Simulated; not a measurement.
**Migration: Ag started in the widest void in zincblende HgS, 65 atoms, charge +1**

Method: DFT, PBEsol, PAW, plane waves.

Command:

```sh
dft run in.yaml --threads 8 --pin off --max-ram 118750MiB --runs-dir r --events-out ev --progress --plain --backend cuda --devices 0, --max-vram 170GiB
```

The input less its lattice and atoms:

```yaml
crystal:
  symmetry: { detect: false }
kpoints:
  mp_grid: { grid: [1, 1, 1], shift: [0.25, 0.25, 0.25] }
hamiltonian:
  xc: pbesol
total_charge: 1
scf:
  occupations: { method: fermi_dirac, width: 0.01 }
neb:
  images: 5
  f_tol: 0.06
  max_iterations: 90
  relax_end_points: true
```

First end, relaxed:

```
Hg S Ag
1.0
    11.75409    0.00000    0.00000
     0.00000   11.75409    0.00000
     0.00000    0.00000   11.75409
Hg S Ag
32 32 1
Direct
  0.00048 0.00087 0.00088
  0.99763 0.99721 0.49521
  0.99738 0.49602 0.99718
  0.00511 0.49942 0.49930
  0.49604 0.99863 0.99715
  0.49994 0.00481 0.49869
  0.49954 0.50019 0.00351
  0.51414 0.51261 0.51006
  0.25102 0.25121 0.00210
  0.23664 0.23559 0.52043
  0.25418 0.75385 0.99641
  0.25075 0.74910 0.50077
  0.75308 0.25448 0.99666
  0.74990 0.25036 0.50080
  0.74998 0.75074 0.99974
  0.75320 0.75314 0.49730
  0.25106 0.00335 0.25065
  0.25429 0.99583 0.75398
  0.23726 0.51907 0.23607
  0.25078 0.50116 0.74835
  0.75321 0.99687 0.25435
  0.75019 0.99994 0.75027
  0.74967 0.50134 0.24992
  0.75309 0.49710 0.75316
  0.00351 0.25130 0.25081
  0.99526 0.25502 0.75451
  0.99542 0.75424 0.25479
  0.99946 0.75059 0.75039
  0.51659 0.23910 0.23722
  0.50098 0.25104 0.74819
  0.50077 0.74988 0.24978
  0.49636 0.75399 0.75281
  0.12471 0.12486 0.12401
  0.11464 0.11553 0.63369
  0.11535 0.63323 0.11599
  0.12447 0.62547 0.62477
  0.63158 0.11714 0.11701
  0.62505 0.12480 0.62456
  0.62485 0.62506 0.12440
  0.63080 0.63146 0.63141
  0.37384 0.37504 0.12876
  0.37474 0.37509 0.62089
  0.37410 0.87501 0.12585
  0.37503 0.87558 0.62212
  0.87462 0.37414 0.12613
  0.87493 0.37567 0.62247
  0.87399 0.87486 0.12346
  0.87448 0.87492 0.62473
  0.37373 0.13001 0.37456
  0.37410 0.12682 0.87366
  0.37472 0.62218 0.37412
  0.37485 0.62313 0.87459
  0.87473 0.12657 0.37365
  0.87386 0.12365 0.87479
  0.87487 0.62269 0.37535
  0.87430 0.62518 0.87448
  0.13012 0.37426 0.37430
  0.12646 0.37466 0.87389
  0.12665 0.87451 0.37369
  0.12316 0.87456 0.87459
  0.62270 0.37468 0.37430
  0.62252 0.37521 0.87470
  0.62276 0.87481 0.37503
  0.62452 0.87490 0.87446
  0.36933 0.37277 0.37451
```

The last end differs by the jump below and was relaxed too.

Atom 65 (Ag) jumps. The converged band:

```tsv
image	path length (Å)	energy (eV)	x of the mover (Å)	y (Å)	z (Å)
0	0.00	0.000	4.341	4.382	4.402
1	0.50	-0.003	4.204	4.565	4.574
2	1.09	-0.012	4.032	4.805	4.798
3	1.68	-0.013	3.756	5.114	5.109
4	2.27	-0.015	3.474	5.399	5.398
5	2.87	-0.031	3.182	5.689	5.686
6	3.46	-0.052	2.971	5.892	5.899
```

Highest image (0):

```xyz
65
Lattice="11.7541 0.0000 0.0000 0.0000 11.7541 0.0000 0.0000 0.0000 11.7541" Properties=species:S:1:pos:R:3 pbc="T T T"
Hg    0.0056    0.0102    0.0103
Hg   11.7262   11.7213    5.8207
Hg   11.7233    5.8303   11.7210
Hg    0.0601    5.8702    5.8688
Hg    5.8305   11.7380   11.7206
Hg    5.8763    0.0565    5.8617
Hg    5.8716    5.8793    0.0413
Hg    6.0432    6.0253    5.9953
Hg    2.9505    2.9528    0.0247
Hg    2.7815    2.7691    6.1172
Hg    2.9876    8.8608   11.7119
Hg    2.9473    8.8050    5.8861
Hg    8.8518    2.9912   11.7148
Hg    8.8144    2.9428    5.8865
Hg    8.8153    8.8243   11.7510
Hg    8.8532    8.8525    5.8453
Hg    2.9510    0.0394    2.9462
Hg    2.9890   11.7051    8.8623
Hg    2.7888    6.1012    2.7748
Hg    2.9477    5.8907    8.7962
Hg    8.8533   11.7173    2.9897
Hg    8.8178   11.7534    8.8187
Hg    8.8117    5.8928    2.9376
Hg    8.8519    5.8429    8.8527
Hg    0.0412    2.9538    2.9480
Hg   11.6984    2.9975    8.8686
Hg   11.7003    8.8654    2.9948
Hg   11.7478    8.8225    8.8201
Hg    6.0720    2.8104    2.7883
Hg    5.8886    2.9508    8.7943
Hg    5.8861    8.8142    2.9359
Hg    5.8343    8.8625    8.8486
S     1.4658    1.4676    1.4576
S     1.3475    1.3579    7.4484
S     1.3558    7.4431    1.3634
S     1.4630    7.3518    7.3436
S     7.4236    1.3769    1.3754
S     7.3469    1.4669    7.3411
S     7.3445    7.3470    1.4622
S     7.4145    7.4222    7.4216
S     4.3942    4.4082    1.5134
S     4.4047    4.4088    7.2980
S     4.3972   10.2849    1.4792
S     4.4081   10.2917    7.3124
S    10.2804    4.3977    1.4825
S    10.2840    4.4157    7.3166
S    10.2730   10.2832    1.4512
S    10.2787   10.2839    7.3431
S     4.3929    1.5281    4.4026
S     4.3972    1.4906   10.2691
S     4.4045    7.3132    4.3974
S     4.4060    7.3243   10.2800
S    10.2816    1.4877    4.3919
S    10.2714    1.4534   10.2824
S    10.2833    7.3191    4.4119
S    10.2766    7.3484   10.2787
S     1.5294    4.3991    4.3996
S     1.4864    4.4038   10.2718
S     1.4887   10.2791    4.3924
S     1.4476   10.2797   10.2800
S     7.3193    4.4040    4.3995
S     7.3171    4.4102   10.2813
S     7.3200   10.2826    4.4081
S     7.3407   10.2836   10.2785
Ag    4.3411    4.3816    4.4020
```

(1) What are the barriers forward and back?

Time: 36 s of wall time on one NVIDIA GB200 with 8 processor threads, on a host shared with other runs; peak host memory 3.3 GiB.

Answers

(1) 0.000 eV forward and 0.052 eV back, at the single k point (¼, ¼, ¼) without its symmetry partners and without charge corrections. The two differ because the ends are different sites or relaxed into different distortions; from the lower end the barrier is the larger one. The one k point singles out an axis, so the ends can be distorted along it and jumps that symmetry makes equal can differ. The highest point is an end, so no saddle was found: the number is the difference between two sites.
